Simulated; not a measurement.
# A series in volume per atom on TePt

Periodic Kohn-Sham DFT of a crystal at fixed atoms; pressure and stress are positive in compression; the energy is the free energy less that of spherical unpolarised free atoms; site moments are those in the method's own spheres, positive along +z. The results are calculated, by an electronic-structure code.

Cell of the first row (space group F-43m, No. 216):
```
cell vectors (Å)
   0.0000     2.9546     2.9546
   2.9546     0.0000     2.9546
   2.9546     2.9546     0.0000
atoms (fractions of the cell vectors)
Pt  0.00000  0.00000  0.00000
Te  0.25000  0.25000  0.25000
```

Settings of every row: method frozen-core PAW; functional PBE; relativity scalar; k mesh 9x9x9; filling fermi-dirac; smearing width 0.05 eV; wave cutoff 420 eV; paw set soft_2.

Atom start moment: 0 on all atoms.

Limits: no spin-orbit coupling on heavy atoms; the cell comes from a prototype or a list of computed structures and needn't be the stable phase.

```csv
row,volume per atom (Å³),pressure (GPa)
1,25.792,6.119
2,26.876,1.797
3,27.424,-0.004
4,27.973,?
5,29.07,-4.196
```

Question: what pressure should row 4 give?

Worked fit of pressure. Take u = (V_r/V)^(2/3) − 1 with V_r = 27.15 Å³ an atom, which is twice the finite (Eulerian) strain; such expansions in the strain, on which the Birch-Murnaghan equation of state is built, carry the rest volume and the bulk modulus. The shown rows have u = 0.0348, 0.00679, -0.00667, -0.04453. Least squares give pressure = 0.8674 + 134.562 × u + 468.68 × u² GPa; a straight line predicts inner rows, each left out in turn, worse (root mean square 0.48 against 0.011 GPa). The rows lie off it by 0.001, -0.006, 0.005, -0.001 (root mean square 0.004 GPa). The pressure vanishes at u = -0.0066, or V = 27.42 Å³ an atom, and there the bulk modulus at fixed shape and fractions is B = −V dP/dV = (2/3)(1 + u) dP/du = 85 GPa. The withheld row has u = -0.01971, so the fit gives 0.8674 + 134.562 × (-0.01971) + 468.68 × (-0.01971)² = -1.603 GPa.

The calculation gave -1.585 GPa. The fit lies 0.018 GPa (1.1 % of the value, 0.17 % of the column's range) below it; its largest miss of a shown row is 0.006 GPa.

Time and hardware: 5 timed runs behind this (inputs of 2 atoms) needed 4.7 to 21 s of wall time each (median 6.5 s), on one thread (processor not recorded). The program was a development build.
